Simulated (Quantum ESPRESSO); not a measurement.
**TiSe under changes of volume**

One of the cells (16.439 Å³/atom); the others are scaled copies at fixed shape and fractional positions:

```
Ti Se
1.0
     3.20359    0.00000    0.00000
     0.00000    3.20359    0.00000
     0.00000    0.00000    3.20359
Ti Se
1 1
Direct
  0.00000 0.00000 0.00000
  0.50000 0.50000 0.50000
```

The cell was built by a generator and needn't be a form met in nature.

| Item | Value |
| --- | --- |
| Program | Quantum ESPRESSO 7.5 |
| Functional | PBE |
| Potentials or basis | SSSP 1.3 efficiency PBE |
| Cutoff | 748 eV |
| Density cutoff | 5987 eV |
| k mesh | 8 × 8 × 8 |
| Occupations | fermi-dirac, width 0.05 eV |
| Spin | no spin polarisation |

| volume (Å³/atom) | energy over the lowest point (meV/atom) | pressure (GPa) |
| --- | --- | --- |
| 15.453 | ? | ? |
| 15.782 | 9.83 | 5.1 |
| 16.110 | 2.27 | 2.3 |
| 16.439 | 0.00 | -0.1 |
| 16.768 | 2.48 | -2.3 |
| 17.097 | 9.26 | -4.3 |
| 17.426 | 19.92 | -6.1 |

**Question.** What does the run at 15.453 Å³/atom give?

**Answer.** Energy over the lowest point 23.28 meV/atom; pressure 8.1 GPa.

Worked out: A Birch-Murnaghan fit of order 3 (a polynomial in V^(-2/3)) to the other rows has its minimum at 16.43 Å³/atom with B0 = V·E''(V) = 116 GPa and B' = 4.2. It gives 23.28 meV/atom at 15.453 Å³/atom, against the run's 23.28, and -dE/dV = 8.1 GPa, against 8.1.

Energies are extrapolated to zero smearing.

Run times: 7 timed runs behind this (PBE single point; inputs of 2 atoms) took 16 to 19 s of wall time each (median 18 s), on one thread of Arm Neoverse V1. Launch command: `OMP_NUM_THREADS=1 pw.x -in pw.in > pw.out`. The hosts were shared with other jobs, which can slow a run.
